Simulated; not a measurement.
Input

```yaml
crystal:
  lattice:
    - [2.6182508737, 0.0, 0.0]
    - [0.0, 2.6182508737, 0.0]
    - [0.0, 0.0, 2.6182508737]
  atoms:
    - { symbol: Rh, position: [0.0, 0.0, 0.0] }
hamiltonian:
  xc: blyp
  pseudopotentials:
    kind: paw
    paw:
      Rh: "pseudopotentials/Rh.paw"
basis:
  ecutwfc: 420
  fft_grid_basis: typed
kpoints:
  mp_grid: { grid: [14, 14, 14], shift: [0, 0, 0] }
magnetization:
  spin_polarized: false
scf:
  occupations: { method: fermi_dirac, width: 0.1 }
  lower_state_search: "off"
output:
  stress: true
```

Terminal output

```
Engine: dft, x86_64-unknown-linux-gnu
Pseudopotentials: kind: paw
Pseudopotential: Rh, paw, valence charge 17, recommended cutoff 420 eV (normal) 
Functional definition: BLYP
  parameter beta = 0.0042
  parameter a = 0.04918
  parameter b = 0.132
  parameter c = 0.2533
  parameter d = 0.349
  exchange = b88_x(beta = beta)
  correlation = lyp_c(a = a, b = b, c = c, d = d)
Crystal: 1 atoms, lattice volume = 17.949 Å³
Basis set: ecut = 420 eV, 365 PW (Γ), exchange–correlation on 36×36×36 points (8 copies of the dense FFT grid, shifted against one another)
Bands: 13, of which v1, the nominal top of the filled ones, is band 9 counted from 1 (8 counted from 0)
Symmetry: 48 space group operations
Space group: Pm-3m (ITA 221), of the structure as read, at distance tolerance 2.6e-5 Å
k-points: 120 of 2744
Non-local potential: Rh, projectors of the file, l = 0: 3, l = 1: 2, l = 2: 2, l = 3: 1
PAW form: soft (Blöchl's): semilocal exchange-correlation on the pseudo side does not see the compensation charge
PAW frozen core: Rh, regenerated for the run's functional, and the local potential with it (the file was generated under x = pbe(κ = 0.804, μ = 0.2195149727645171), c = pbe(β = 0.06672455060314922))
PAW one-centre angular grid: Rh, 590 points (default); XC on 64 Gauss nodes
Initial density: superposition of atomic densities (neutral atoms: chi_scale 0, normalization atom), corrected by the library's trained network
Initial wavefunctions: pseudopotential atomic-orbital guess
Functional: x = b88, c = lyp
SCF iter   1: F=—  HF=-6416.585319 eV  |F-HF|=—  |Δ(HF+E_count)|=         —  Δρ=1.67e-2  dr2=5.26e-2  ethr=1.77e-3  ⟨swp⟩=4.9  Hψ=8400  notcnv=0
SCF iter   2: F=—  HF=-6416.574300 eV  |F-HF|=—  |Δ(HF+E_count)|=   1.10e-2  Δρ=6.40e-3  dr2=7.63e-3  ethr=3.10e-4  ⟨swp⟩=1.6  Hψ=2661  notcnv=0
SCF iter   3: F=—  HF=-6416.573426 eV  |F-HF|=—  |Δ(HF+E_count)|=   8.74e-4  Δρ=1.75e-3  dr2=2.92e-4  ethr=4.49e-5  ⟨swp⟩=2.1  Hψ=1915  notcnv=0
SCF iter   4: F=—  HF=-6416.573592 eV  |F-HF|=—  |Δ(HF+E_count)|=   1.66e-4  Δρ=1.98e-4  dr2=3.54e-6  ethr=1.72e-6  ⟨swp⟩=2.1  Hψ=2478  notcnv=0
SCF iter   5: F=—  HF=-6416.573625 eV  |F-HF|=—  |Δ(HF+E_count)|=   3.31e-5  Δρ=2.94e-5  dr2=1.53e-7  ethr=2.08e-8  ⟨swp⟩=2.6  Hψ=2543  notcnv=0
SCF iter   6: F=-6416.573625 eV  HF=-6416.573625 eV  |F-HF|=2.78e-10  |Δ(HF+E_count)|=   3.12e-8  Δρ=2.58e-6  dr2=1.02e-9  ethr=5.88e-10  ⟨swp⟩=4.0  Hψ=4632  notcnv=0
SCF 1 converged in 6 iterations: F = -6416.573625 eV  dr2 = 1.02e-9
SCF converged after 6 iterations
Free energy (F): -6416.573625 eV
Harris-Foulkes:  -6416.573625 eV  (|F-HF|=2.78e-10)
Internal energy: -6416.509982 eV  (E = F + TS)
E sigma→0 (E₀):  -6416.541803 eV
Entropy (-TS):   -0.063644 eV (-63.644 meV/atom)
Fermi energy:    16.307750 eV
--- Per-component energies (eV) ---
  E_band       = -175.587173
  E_kinetic    = 572.055532
  E_local      = -1974.967305  (includes V_loc(G=0)·N_el)
  E_nonlocal   = 357.293654
  E_hartree    = 706.778106
  E_xc         = -217.291988
  E_vxc        = -271.778353  (∫ρ·V_xc dr)
  E_paw        = -3605.639698  (= ΣΔE_a)
  E_vpaw       = -271.746172  (= ΣTr[D̂ρ^β])
  E_aug_tail   = 0.000830  (compensation charges beyond the density's cutoff)
  E_ewald      = -2254.827184
  E_core_change = 0.088071  (= ΣΔE_core)
  E_smearing   = -0.063644  (= −TS)
  E_closure    = -0.000000  (closes the sum)
  Σ components = -6416.573625   (vs F -6416.573625, Δ=0.00e0)
--- Stress (GPa, compression-positive) ---
       -5.555150       0.000000       0.000000
        0.000000      -5.555150       0.000000
       -0.000000       0.000000      -5.555150
  P = ⅓ Tr σ = -5.5551 GPa (-55.551 kbar)
```

Cost: the BLYP equation of state behind this took 0.74 s of wall time on 2 threads (processor not recorded). The program was a development build.
